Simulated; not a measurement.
All numbers below come from DFT PBE, scalar-relativistic, plane waves, PAW. All cells share a 420 eV cutoff and Γ-centred k meshes spaced at most about 0.3 Å⁻¹ (about 0.25 or finer for metals, 2π included). Spin is collinear.

These are static total energies at zero pressure.

Two forms of Al₄CoNi₃ were relaxed alike.

A. (parallel moments up to 0.6 μB)

```
CELL_PARAMETERS angstrom
4.08313 0.00000 0.00000
0.00000 4.08313 0.00000
0.00000 0.00000 5.76708
ATOMIC_POSITIONS crystal
Al 0.00000 0.50000 0.74866
Al 0.00000 0.50000 0.25134
Al 0.50000 0.00000 0.74866
Al 0.50000 0.00000 0.25134
Ni 0.00000 0.00000 0.00000
Ni 0.00000 0.00000 0.50000
Ni 0.50000 0.50000 0.00000
Co 0.50000 0.50000 0.50000
```

B. (parallel moments up to 0.7 μB)

```
CELL_PARAMETERS angstrom
5.75616 0.00000 0.00000
0.00000 5.75616 0.00000
0.00000 0.00000 2.90141
ATOMIC_POSITIONS crystal
Al 0.24838 0.24838 0.50000
Al 0.24838 0.75162 0.50000
Al 0.75162 0.24838 0.50000
Al 0.75162 0.75162 0.50000
Ni 0.00000 0.50000 0.00000
Ni 0.50000 0.00000 0.00000
Ni 0.50000 0.50000 0.00000
Co 0.00000 0.00000 0.00000
```

Question: Which placement of the atoms is lower in energy, and by how much?

Answer: B is lower, by 7 meV/atom. The two share one framework of sites and differ in which element sits where. A has space group P4/mmm (No. 123), 12.0 Å³/atom and no gap on its mesh; B has space group P4/mmm (No. 123), 12.0 Å³/atom and no gap. Counting all near atoms (those within 1.25 times the shortest distance at each site; a plus sign parts nearer from farther groups), A and B both have Al 8+6, Co 8+6, Ni 8+6. Both come from invented guesses.

The k mesh leaves some 4 meV/atom of noise in the energy of each metallic cell. Another magnetic order may lie lower.
